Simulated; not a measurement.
input.yaml

```yaml
crystal:
  lattice:
    - [3.5272960843, 0.0, 0.0]
    - [-1.7636480421, 3.0547280157, 0.0]
    - [0.0, 0.0, 5.4820039634]
  atoms:
    - { symbol: "Y", position: [0.3333333333, 0.6666666667, 0.25] }
    - { symbol: "Y", position: [0.6666666667, 0.3333333333, 0.75] }
hamiltonian:
  xc: r2scan
  pseudopotentials:
    kind: paw
    paw:
      "Y": "pseudopotentials/Y.paw"
basis:
  ecutwfc: 500
  fft_grid_basis: typed
kpoints:
  mp_grid: { grid: [16, 16, 9], shift: [0, 0, 0] }
magnetization:
  spin_polarized: false
scf:
  occupations: { method: fermi_dirac, width: 0.1 }
output:
  stress: true
```

Terminal output

```
Engine: dft, x86_64-unknown-linux-gnu
Pseudopotentials: kind: paw
Pseudopotential: Y, paw, valence charge 11, recommended cutoff 500 eV (meta_gga) 
Functional definition: r2SCAN
  parameter k0 = 0.174
  parameter k1 = 0.065
  parameter a1 = 4.9479
  exchange = r2scan_x(k0 = k0, k1 = k1, a1 = a1)
  correlation = r2scan_c
Crystal: 2 atoms, lattice volume = 59.068 Å³
Basis set: ecut = 500 eV, 1495 PW (Γ), exchange–correlation on 108×108×160 points (64 copies of the dense FFT grid, shifted against one another)
Bands: 15, of which v1, the nominal top of the filled ones, is band 11 counted from 1 (10 counted from 0)
Symmetry: 24 space group operations
Space group: P63/mmc (ITA 194), of the structure as read, at distance tolerance 3.9e-5 Å
k-points: 150 of 2304
Non-local potential: Y, projectors of the file, l = 0: 3, l = 1: 2, l = 2: 2, l = 3: 1
PAW form: soft (Blöchl's): semilocal exchange-correlation on the pseudo side does not see the compensation charge
PAW frozen core: Y, regenerated for the run's functional (the file was generated under x = pbe(κ = 0.804, μ = 0.2195149727645171), c = pbe(β = 0.06672455060314922))
PAW one-centre angular grid: Y, 590 points (default); XC on 160 Gauss nodes
Initial density: superposition of atomic densities (neutral atoms: chi_scale 0, normalization atom), corrected by the library's trained network
Initial wavefunctions: pseudopotential atomic-orbital guess
Functional: x = r2scan, c = r2scan; τ floored in thin density (d = 2e-4 eV/Å³)
SCF iter   1: F=—  HF=-7719.256094 eV  |F-HF|=—  |Δ(HF+E_count)|=         —  Δρ=5.07e-3  dr2=1.41e-2  dr2_τ=4.65e-3  ethr=1.77e-3  ⟨swp⟩=4.4  Hψ=9991  notcnv=0
SCF iter   2: F=—  HF=-7719.329067 eV  |F-HF|=—  |Δ(HF+E_count)|=   7.30e-2  Δρ=3.53e-3  dr2=6.97e-3  dr2_τ=1.74e-4  ethr=6.41e-5  ⟨swp⟩=2.0  Hψ=5402  notcnv=0
SCF iter   3: F=—  HF=-7719.330477 eV  |F-HF|=—  |Δ(HF+E_count)|=   1.41e-3  Δρ=5.42e-4  dr2=1.90e-4  dr2_τ=7.52e-5  ethr=3.17e-5  ⟨swp⟩=2.8  Hψ=3706  notcnv=0
SCF iter   4: F=—  HF=-7719.330678 eV  |F-HF|=—  |Δ(HF+E_count)|=   2.00e-4  Δρ=2.34e-4  dr2=1.56e-5  dr2_τ=8.12e-7  ethr=8.62e-7  ⟨swp⟩=2.3  Hψ=3917  notcnv=0
SCF iter   5: F=—  HF=-7719.330683 eV  |F-HF|=—  |Δ(HF+E_count)|=   5.10e-6  Δρ=2.15e-5  dr2=2.53e-7  dr2_τ=8.84e-8  ethr=7.08e-8  ⟨swp⟩=2.0  Hψ=2735  notcnv=0
SCF iter   6: F=-7719.330683 eV  HF=-7719.330683 eV  |F-HF|=3.44e-8  |Δ(HF+E_count)|=   1.88e-7  Δρ=9.32e-6  dr2=5.23e-8  dr2_τ=3.59e-9  ethr=4.55e-10  ⟨swp⟩=4.0  Hψ=7716  notcnv=0
SCF 1 converged in 6 iterations: F = -7719.330683 eV  dr2 = 5.23e-8
SCF converged after 6 iterations
Free energy (F): -7719.330683 eV
Harris-Foulkes:  -7719.330683 eV  (|F-HF|=3.44e-8)
Internal energy: -7719.224219 eV  (E = F + TS)
E sigma→0 (E₀):  -7719.277451 eV
Entropy (-TS):   -0.106464 eV (-53.232 meV/atom)
Fermi energy:    10.630540 eV
--- Per-component energies (eV) ---
  E_band       = -228.157847
  E_kinetic    = 612.572067
  E_local      = -1147.961294  (includes V_loc(G=0)·N_el)
  E_nonlocal   = 100.421460
  E_hartree    = 363.426150
  E_xc         = -336.348534
  E_vxc        = -444.795138  (∫ρ·V_xc dr)
  E_paw        = -5683.599686  (= ΣΔE_a)
  E_vpaw       = -99.597260  (= ΣTr[D̂ρ^β])
  E_aug_tail   = 0.000007  (compensation charges beyond the density's cutoff)
  E_vtau       = 24.349207  (kinetic-family band-sum trace: ∫τ·v_τ [+ j·A + Jᵃ·Aᵃ] dr)
  E_ewald      = -1627.426482
  E_core_change = -0.307907  (= ΣΔE_core)
  E_smearing   = -0.106464  (= −TS)
  E_closure    = 0.000000  (closes the sum)
  Σ components = -7719.330683   (vs F -7719.330683, Δ=0.00e0)
--- Stress (GPa, compression-positive) ---
        6.275976       0.000000       0.000000
        0.000000       6.275976       0.000000
        0.000000       0.000000       5.979087
  P = ⅓ Tr σ = 6.1770 GPa (61.770 kbar)
```

Time and hardware: the r2SCAN equation of state behind this (2 atoms in its input) needed 15 s of wall time on one thread (processor not recorded). The program was a development build.
